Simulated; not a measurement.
# Calculated Rb-85 NMR of the central transition for RbTh₃F₁₃

Cell: a COD entry, its atoms then relaxed with PBE in this cell.

Space group Pmc2_1 (No. 26); a = 8.1760, b = 7.4453, c = 8.6490 Å.

```
site  Wyckoff  site symmetry       x       y       z
  Rb       2b            m..  0.5000  0.8959  0.6950
 Th3       2a            m..  0.0000  0.8918  0.0001
 Th5       4c              1  0.7466  0.3968  0.8349
  F9       2a            m..  0.0000  0.6003  0.4594
 F11       2a            m..  0.0000  0.9671  0.7354
 F13       2b            m..  0.5000  0.7729  0.3690
 F15       4c              1  0.1968  0.8866  0.4575
 F19       4c              1  0.2581  0.8243  0.1434
 F23       4c              1  0.6957  0.5490  0.5972
 F27       2a            m..  0.0000  0.6372  0.1777
 F29       4c              1  0.8260  0.6963  0.8637
 F33       2b            m..  0.5000  0.5645  0.8485
```

One atom of each set is listed.

Computed with an electronic-structure code: DFT, r2SCAN, plane waves and PAW, scalar-relativistic, 500 eV cutoff, Γ-centred 3×3×3 k-points, Fermi–Dirac smearing 0.02 eV.

Rb-85 has I = 5/2 and Q = 276.0 mb (Pyykkö 2018); at 14.1 T its Larmor frequency is ν₀ = 58.2 MHz. Only the quadrupole interaction is simulated: positions count from each site's isotropic chemical shift, and shift anisotropy, dipolar and J coupling are left out.

(1) Simulate the second-order pattern (static powder, Gaussian broadening 20 kHz) of site Rb (11 F at 2.80–3.38 Å; also 2 F at 3.73 Å).

Results:

(1) The calculation gives C_Q = -27.9 MHz and η = 0.38, so ν_Q = 4.19 MHz and the centre of gravity lies at -1446 ppm (-84.1 kHz).

offset (kHz), height and a bar:
```
   -403.3          0 
   -383.0          4 #
   -362.7         32 #########
   -342.5         45 ##############
   -322.2         48 ##############
   -301.9         50 ###############
   -281.6         53 ################
   -261.3         56 #################
   -241.0         60 ##################
   -220.8         66 ####################
   -200.5         74 ######################
   -180.2         93 ############################
   -159.9        100 ##############################
   -139.6         80 ########################
   -119.3         71 #####################
    -99.1         67 ####################
    -78.8         64 ###################
    -58.5         63 ###################
    -38.2         62 ###################
    -17.9         62 ###################
      2.3         59 ##################
     22.6         51 ###############
     42.9         53 ################
     63.2         59 ##################
     83.5         71 #####################
    103.8         99 ##############################
    124.0         85 ##########################
    144.3         54 ################
    164.6         46 ##############
    184.9         30 #########
    205.2          3 #
    225.5          0
```

Without spin–orbit coupling (the program notes it for Rb) the gradients can shift by some per cent, and by up to a factor of two, as the program warns.

A run of the calculation behind this (34 atoms in its input) took 2.5 min on one thread of Intel Xeon Platinum 8559C (Emerald Rapids). Command: `dft run input.yaml --threads 1 --pin off --max-ram 3072MiB --backend cpu --events-out ev --progress --plain --runs-dir out`. The host was shared, and the program was a development build.
